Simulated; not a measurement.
All numbers below come from DFT PBE, scalar-relativistic, plane waves, PAW. Settings: cutoff 420 eV, Γ-centred meshes spaced at most about 0.3 Å⁻¹, and about 0.25 Å⁻¹ or finer for metals (2π included), Gaussian smearing. Spin is collinear in cells that carry moments; the others ran without spin or lost their moments.

Temperature and zero-point effects are left out.

Task: Order these relaxed structures of NbIn₂S₃ by energy, lowest first, with the energy over the lowest of them.
A.
(parallel moments up to 1.4 μB)
```
CELL_PARAMETERS angstrom
5.19479 0.00000 0.00000
-2.59740 4.49882 0.00000
0.00000 0.00000 6.11451
ATOMIC_POSITIONS crystal
In 0.66667 0.33333 0.54814
In 0.33333 0.66667 0.54814
Nb 0.00000 0.00000 0.93997
S 0.00000 0.50000 0.04458
S 0.50000 0.00000 0.04458
S 0.50000 0.50000 0.04458
```

B.
(no moments)
```
CELL_PARAMETERS angstrom
3.37056 0.00000 0.00000
0.00000 3.37056 0.00000
0.00000 0.00000 10.93414
ATOMIC_POSITIONS crystal
Nb 0.00000 0.00000 0.56445
In 0.50000 0.50000 0.74730
In 0.00000 0.00000 0.24498
S 0.50000 0.00000 0.98808
S 0.00000 0.50000 0.98808
S 0.50000 0.50000 0.46711
```

C.
(no moments)
```
CELL_PARAMETERS angstrom
3.53100 0.00000 0.00000
0.00000 3.53100 0.00000
0.00000 0.00000 10.28492
ATOMIC_POSITIONS crystal
Nb 0.50000 0.50000 0.00000
In 0.50000 0.00000 0.73006
In 0.00000 0.50000 0.26994
S 0.50000 0.00000 0.35991
S 0.00000 0.50000 0.64009
S 0.00000 0.00000 0.00000
```

Result: C (0 meV/atom), B (165 meV/atom), A (490 meV/atom). Forms: C P-4m2; B P4mm; A P6mm. Counting S atoms around In and Nb (those within 1.25 times the shortest such distance or 1.15 times the sum of covalent radii; a plus sign parts nearer from farther groups; the shortest distance is added where it exceeds 1.18 times the sum of covalent radii; a slash parts the counts of unlike sites): C has Nb 4, In 4+2; B has Nb 4, In 5 from 3.1 Å/8 from 3.3 Å; A has Nb 6, In 6 from 3.4 Å. B holds S–S nets (shortest 2.38 Å) (bonds between like non-metal atoms; other contacts aren't counted). All come from invented guesses. The lowest form computed isn't among them: it has space group P-3m1 (No. 164), 23.9 Å³/atom and lies 0.40 eV/atom below the best shown.

Weakly bound directions are ill-defined at this level, which has no dispersion term (P-4m2), and this can change margins and order among such cells. In P-4m2, P4mm an odd number of electrons in the primitive cell allows no gap without spin; a larger cell or a magnetic state could open one. A magnetic state wasn't ruled out in cells without spin, among them P-4m2, P4mm. The magnetic state reached may not be the lowest. Cells relaxed within their symmetry can be saddle points. Some types were kept out of the candidates beforehand, so the set may lack a known form.
